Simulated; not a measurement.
# A defect in a wire: (4,1) C nanotube, vacancy of one C, part 2 of 5

Aim: how much does this defect scatter, and at which energies?

DFT PBE, plane waves, PAW; relaxation of a wire's period (the session's first sound run).

So far. Step 2 (The relaxed wire): The cell's length comes to 6.501 Å with spin left out.

### Step 3. The wire at its relaxed period

This step: DFT PBE, plane waves, PAW; channels and complex bands of a perfect wire.

At the relaxed period the Bloch states of the perfect wire are found at each energy: those that move forward count the open channels, and those that decay describe how a disturbance dies away inside the wire itself. An energy step of 0.035 eV is under the 0.039 eV that the program asks for its thermal average at 300 K.

input.yaml

```yaml
crystal:
  lattice:
    - [10.388, 0.0, 0.0]
    - [0.0, 10.378, 0.0]
    - [0.0, 0.0, 6.5008324045]
  atoms:
    - { symbol: C, position: [0.40933954, 0.657144128, 0.99876104] }
    - { symbol: C, position: [0.681276657, 0.499981485, 0.001232433] }
    - { symbol: C, position: [0.326738777, 0.446494002, 0.070193176] }
    - { symbol: C, position: [0.540329085, 0.67690504, 0.072662976] }
    - { symbol: C, position: [0.336642385, 0.578721075, 0.144095224] }
    - { symbol: C, position: [0.513524561, 0.319014888, 0.14162391] }
    - { symbol: C, position: [0.386946275, 0.358100108, 0.215527682] }
    - { symbol: C, position: [0.679248835, 0.47292257, 0.21305298] }
    - { symbol: C, position: [0.566235136, 0.668904861, 0.284476937] }
    - { symbol: C, position: [0.6130245, 0.358102658, 0.286957036] }
    - { symbol: C, position: [0.350197, 0.602221698, 0.35590148] }
    - { symbol: C, position: [0.663323254, 0.578729179, 0.358381523] }
    - { symbol: C, position: [0.36707619, 0.376555455, 0.427328617] }
    - { symbol: C, position: [0.459634331, 0.676901674, 0.429804984] }
    - { symbol: C, position: [0.318688599, 0.499980677, 0.501232433] }
    - { symbol: C, position: [0.590625716, 0.342818034, 0.49876104] }
    - { symbol: C, position: [0.459636172, 0.323057122, 0.572662976] }
    - { symbol: C, position: [0.67322648, 0.553468159, 0.570193176] }
    - { symbol: C, position: [0.486440695, 0.680947274, 0.64162391] }
    - { symbol: C, position: [0.663322871, 0.421241087, 0.644095224] }
    - { symbol: C, position: [0.320716421, 0.527039592, 0.71305298] }
    - { symbol: C, position: [0.613018981, 0.641862054, 0.715527682] }
    - { symbol: C, position: [0.386940756, 0.641859504, 0.786957036] }
    - { symbol: C, position: [0.433730121, 0.331057301, 0.784476937] }
    - { symbol: C, position: [0.336642002, 0.421232983, 0.858381523] }
    - { symbol: C, position: [0.649768256, 0.397740464, 0.85590148] }
    - { symbol: C, position: [0.540330926, 0.323060488, 0.929804984] }
    - { symbol: C, position: [0.632889066, 0.623406707, 0.927328617] }
kpoints:
  mp_grid: { grid: [1, 1, 13] }
scf:
  occupations: { method: fermi_dirac, width: 0.05 }
hamiltonian:
  xc: pbe
output:
  transmission:
    e_range: [-1.26, 1.26]
    de: 0.035
    kmesh: [1, 1]
    reduced_basis: true
    leads: [[0, 0]]
basis:
  ecutwfc: "350 eV"
```

On the command line:

```sh
dft run input.yaml --threads 4 --pin off --max-ram 16384MiB --backend cpu --events-out ev --progress --plain --runs-dir out
```

Numbers of over 12 decimals in the logs are rounded to 6 here.

Log:

```text
Warning: basis.ecutwfc = 350 eV is below the records' recommended 420 eV, and the density's cutoff is lower with it unless basis.ecutrho_ratio is high enough to keep the records' density cutoff: compare with a run at a higher cutoff
[...]
Crystal: 28 atoms, lattice volume = 700.833 Å³
Basis set: ecut = 350 eV, 10419 PW (Γ)
Bands: 84, of which v1, the nominal top of the filled ones, is band 56 counted from 1 (55 counted from 0)
Symmetry: 2 space group operations
[...]
k-points: 7 of 13 (time reversal used)
[...]
SCF iter   1: F=—  HF=-7009.119561 eV  |F-HF|=—  |Δ(HF+E_count)|=         —  Δρ=6.83e-3  dr2=1.99e-1  ethr=1.77e-3  ⟨swp⟩=12.4  Hψ=3811  notcnv=0  defer=88
[...]
SCF iter   6: F=-7009.106599 eV  HF=-7009.106599 eV  |F-HF|=4.12e-8  |Δ(HF+E_count)|=   3.13e-6  Δρ=3.74e-6  dr2=8.36e-8  ethr=8.93e-11  ⟨swp⟩=23.3  Hψ=4357  notcnv=0
SCF 1 converged in 6 iterations: F = -7009.106599 eV  dr2 = 8.36e-8
[...]
transmission: 12 of 12 steps passed
SCF converged after 6 iterations
Free energy (F): -7009.106599 eV
[...]
Internal energy: -7009.082376 eV  (E = F + TS)
E sigma→0 (E₀):  -7009.094487 eV
Entropy (-TS):   -0.024223 eV (-0.865 meV/atom)
Fermi energy:    -0.784973 eV
[...]
--- Band table (eV; the first three rows and the last of 7) ---
  k-point 0: bands = [... 52 lower, -3.1945, -2.0834, -1.1377, -1.1370, 0.7361, 0.7436, 0.7772, 0.7785, ... 24 higher]
  k-point 1: bands = [... 52 lower, -3.1779, -2.1068, -1.4035, -0.8671, 0.2894, 0.5131, 0.7946, 1.0413, ... 24 higher]
  k-point 2: bands = [... 52 lower, -3.0660, -2.1734, -1.6599, -0.6040, -0.1649, 0.2432, 0.5305, 1.3059, ... 24 higher]
  k-point 6: bands = [... 52 lower, -2.5263, -2.5019, -1.4682, -1.1856, -1.0634, -0.9273, 0.7321, 1.0236, ... 24 higher]
--- Transmission ---
  basis      : 793 plane waves across, 12 finite elements along
  points     : 1, standing for a mesh of 1 x 1
  filling    : by the input's occupations and mesh, since the crystals that have channels conduct as metals do. If one of these is a semiconductor, that mesh has misplaced its level
  energies   : 73 from -1.260000 to 1.260000 eV about the Fermi level, 0.035000 eV apart; the leads are filled to 0.000000 eV, and channels, transmission and decay are at 0.000000 eV
  crystal 0  : C28, at the sites [0, 0], period 6.5008 Å: whole cells are its period
    offset         : up to 0.0000 Å between an atom of the period and one for which it stands
    filled         : 18.1 meV over the level at which it is neutral
    channels       : 4.000000e0 a spin
    conductance    : 2.8748e14 S/m² at 300 K; may be off by some 0.0 % by where its bands' edges are placed, 0.0 % from the distance to neutral
```

The job ended after 13 min (4 threads of Arm Neoverse V1, shared host; peak memory 7.9 GiB).

The column dr2 measures how far the density is from self-consistency, as an energy; F and HF (Harris–Foulkes) agree once it is small.

This step gave:

| Quantity | Value |
| --- | --- |
| energy at zero smearing | -7009.0945 eV |
| channels at the energy nearest the Fermi level, one spin | 4 |
| conductance of the lead as this run defines it | 4.000 G₀ |
| band gap | 0 eV |

Open channels of the lead, one spin against energy, zero at the Fermi level:

```csv
energy (eV),"open channels of the lead, one spin"
-1.26,2
-1.19,2
-1.08,2
-1.01,2
-0.91,2
-0.84,2
-0.73,2
-0.67,2
-0.56,2
-0.49,4
-0.39,4
-0.32,4
-0.21,4
-0.14,4
-0.04,4
0.00,4
0.04,4
0.14,4
0.21,4
0.32,4
0.39,4
0.49,2
0.56,2
0.67,2
0.73,2
0.84,2
0.91,2
1.01,4
1.08,4
1.19,4
1.26,4
```

The slowest values at each energy, most degenerate partners merged, listed up to 1.5 1/Å. Im kz of the slowest decaying states against energy, zero at the Fermi level:

```csv
energy (eV),decay 1 (Å⁻¹),decay 2 (Å⁻¹),decay 3 (Å⁻¹),decay 4 (Å⁻¹)
-1.190,0.0812,0.159,0.333,0.423
-1.015,0.0872,0.241,0.349,0.430
-0.805,0.0805,0.298,0.365,0.439
-0.595,0.0523,0.336,0.380,0.446
-0.385,0.361,0.392,0.453,0.492
-0.210,0.376,0.401,0.457,0.493
0.000,0.387,0.411,0.463,0.495
0.210,0.392,0.420,0.467,0.496
0.385,0.393,0.426,0.470,0.496
0.595,0.0608,0.390,0.432,0.473
0.805,0.0634,0.383,0.437,0.476
1.015,0.372,0.440,0.478,0.495
1.190,0.360,0.442,0.479,0.494
```

By hand: the program gives 2.8748 × 10^14 S/m² over the cell's cross-section of 107.81 Å² = 1.078 × 10^-18 m², so one cell conducts 3.099 × 10^-4 S. Divided by G0 = 2e²/h = 7.748 × 10^-5 S this is 4.00 G0, a resistance of 3.23 kΩ.

At the computed energy nearest the Fermi level there are 4 channels a spin, and the thermal average gives 4.00 G₀.

(Part 2 of 5 ends here.)

[Logs are printed without paths, hosts, clocks, repeated set-up lines and the standing remarks that a program may print on its own settings, such as how far it seeks lower states.]

[Hosts, paths, dates, database ids (printed as entryN), source tags and the programs' standing remarks are cut or masked in the printed files.]
